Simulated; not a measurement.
Level of theory: DFT PBE, scalar-relativistic, plane waves, PAW, and for the lanthanide a 4f-in-core norm-conserving potential. All cells share a 630 eV cutoff and Γ-centred k meshes spaced at most about 0.3 Å⁻¹ (about 0.25 or finer for metals, 2π included). No spin polarisation.

Each guess is relaxed in cell and atoms at zero pressure, on a coarse mesh first where it starts far from rest and then on a converged one. The steps can't lower the symmetry of the start, but it can rise. Energies are static (0 K, no zero-point motion).

Two unrelaxed guesses for CaDyAs3:

A.

```yaml
crystal:
  lattice:
    - [4.31277, 0.00000, 0.00000]
    - [-2.15638, 3.73497, 0.00000]
    - [0.00000, 0.00000, 8.17876]
  atoms:
    - { symbol: Ca, position: [0.66667, 0.33333, 0.00000] }
    - { symbol: Dy, position: [0.00000, 0.00000, 0.50000] }
    - { symbol: As, position: [0.00000, 0.00000, 0.77710] }
    - { symbol: As, position: [0.00000, 0.00000, 0.22290] }
    - { symbol: As, position: [0.00000, 0.00000, 0.00000] }
```

B.

```yaml
crystal:
  lattice:
    - [4.74119, 0.00000, 0.00000]
    - [0.00000, 4.74119, 0.00000]
    - [0.00000, 0.00000, 5.21890]
  atoms:
    - { symbol: Ca, position: [0.50000, 0.50000, 0.36335] }
    - { symbol: Dy, position: [0.00000, 0.00000, 0.75154] }
    - { symbol: As, position: [0.50000, 0.50000, 0.83929] }
    - { symbol: As, position: [0.50000, 0.00000, 0.21432] }
    - { symbol: As, position: [0.00000, 0.50000, 0.21432] }
```

Problem. Where do they end, and which end is lower?

Solution. B ends lower, by 0.65 eV/atom. A: P-6m2 at 26.3 Å³/atom → P-6m2 at 41.0 Å³/atom; B: P4mm at 23.5 Å³/atom → P4mm at 32.1 Å³/atom. Counting As atoms around Ca and Dy (those within 1.25 times the shortest such distance or 1.15 times the sum of covalent radii, 1.27 where that leaves under three; a plus sign parts nearer from farther groups), the end of A has Ca 3, Dy 2 and the end of B has Ca 2+4, Dy 4. The end of A holds As–As units of three or more atoms (shortest 2.47 Å); in the end of B the shortest As–As distance is 2.81 Å, near bonding range too. End of A. Conventional cell: a = 4.807 Å, c = 10.238 Å. Ca is surrounded by 3 As at 2.78 Å; around Dy lie 2 As at 2.65 Å; As on a site of symmetry 3m has 1 As at 2.47 Å and 1 Dy at 2.65 Å; 1 more site not described. End of B. Conventional cell: a = 5.340 Å, c = 5.632 Å. Around Ca lie 1 As at 2.70 Å, 1 As at 2.93 Å and 4 As at 3.23 Å; Dy has 4 As at 2.80 Å; around As on a site of symmetry 4mm lie 1 Ca at 2.70 Å, 4 As at 2.81 Å and 1 Ca at 2.93 Å; 1 more site not described.

Ends held by symmetry can be saddle points.

The lanthanide is trivalent by construction, without f bands, f moments or other valences.
